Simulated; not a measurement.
## NiBi with and without relativity

```
CELL_PARAMETERS angstrom
4.18435 0.00000 0.00000
-2.09218 3.62376 0.00000
0.00000 0.00000 5.24815
ATOMIC_POSITIONS crystal
Ni 0.00000 0.00000 0.50000
Ni 0.00000 0.00000 0.00000
Bi 0.33333 0.66667 0.25000
Bi 0.66667 0.33333 0.75000
```

The cell comes from a relaxation on PAW files under the same functional, begun from a database entry that needn't be the ground state.

All-electron LAPW under PBE, with a Γ-centred 10×10×7 k mesh, Fermi–Dirac smearing of 0.05 eV, no spin polarisation. The basis error target is 0.5 meV/atom. The same cell is solved at each level of relativity (Schrödinger's equation, the scalar-relativistic one), and each level may then relax the cell.

Spin polarisation is left out, though a magnetic state may lie lower.

Spin–orbit coupling wasn't run.

| level | P at the cell (GPa) | gap (eV) | relaxed V (Å³/atom) |
| --- | --- | --- | --- |
| scalar-relativistic | -0.01 | 0.00 | 19.89 |
| non-relativistic | ? | 0.00 | 19.67 |

Q: What belongs in the row "non-relativistic", column "P at the cell (GPa)"?

A: -1.22.

Q: Does scalar relativity shrink or swell this crystal?

A: It swells it by 1.1 % in volume against the non-relativistic cell.

Q: How do the Löwdin populations move when relativity is switched off?

A: Ni 3d 8.95 → 8.99, Bi 6s 1.86 → 1.69, Bi 6p 3.34 → 3.43 electrons an atom. The projections hold only the shells that the free atoms fill, so charge of other character is partly counted to these shells and partly left out.

Cost: 4 timed runs behind this (inputs of 4 atoms) took 54 s to 2.6 min of wall time each, on 2 threads of Arm Neoverse V2. Launch command: `dft run input.yaml --threads 2 --pin off --max-ram 6144MiB --backend cpu --events-out ev --progress --plain --runs-dir out`. The hosts were shared, so the times are rough. The program was a development build.
